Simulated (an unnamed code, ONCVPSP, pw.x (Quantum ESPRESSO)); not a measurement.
## arsenic: does the ONCV potential hold in the solid?

As (Z = 33), optimised norm-conserving Vanderbilt (ONCV), made with ONCVPSP 4.0.1 (LDA (Perdew-Wang 92), scalar-relativistic). Core [Ar] 3d10, reference 4s2 4p3. Waves: 4s: rc 1.50 bohr, ncon 3, nbas 6, qcut 4.2 1/bohr, 2 projectors, debl 2.5 Ha; 4p: rc 2.20 bohr, ncon 5, nbas 9, qcut 3.8 1/bohr, 2 projectors, debl 2.3 Ha; d scattering state at 0.19 Ha: rc 2.35 bohr, ncon 4, nbas 7, qcut 4 1/bohr, 2 projectors, debl 1.9 Ha. Local part: polynomial inside 1.50 bohr (lpopt 5, dvloc0 1 Ha). Core correction: Teter function, parameters optimised by the program.

Crystal test: diamond As in pw.x 7.5, no spin, 8³ k-points, Fermi–Dirac smearing 0.01 Ry, cutoffs 85/340 Ry. The reference is all-electron LAPW (unnamed code) with the same functional, mesh and smearing; V0 and B0 come from Birch–Murnaghan fits to the pressures at five volumes. Errors are pseudo minus all-electron; Δ is the rms difference of the E(V) curves that follow from these fits, minima aligned, over ±6 % about the mean V0. Mesh and smearing are coarse, so the numbers serve the comparison and aren't converged zero-temperature values; the lattice is a test structure that the element need not adopt.

```
V (Å³/atom)  P all-electron (GPa)  P pseudo (GPa)
     25.251                  3.16            2.71
     25.916                  1.54            1.12
     26.580                  0.10           -0.29
     27.244                 -1.18           -1.55
     27.909                 -2.32           -2.67
```

All-electron: a0 = 5.972 Å (V0 = 26.63 Å³/atom), B0 = 53.9 GPa.

Pseudopotential: mean pressure error (GPa): -0.39; a0 (Å): 5.958; a0 error (%): -0.24; B0 error (%): +0.9; Δ (meV/atom): 2.3.

**Question.** At the middle volume, how do free energy and pressure move when the wave cutoff is lowered (ecutrho kept at four times it)?

**Answer.**

| cutoff (Ry) | shift of F (meV/atom) | shift of P (GPa) |
| --- | --- | --- |
| 38 | +30.1 | -0.08 |
| 51 | +22.3 | +0.01 |
| 68 | +8.3 | -0.06 |

The run at the middle volume (29 k-points, 7 iterations) took about 21 s on one core of a shared host (Intel(R) Xeon(R) Processor @ 2.60GHz, 24 threads, 32 GiB, load 5).
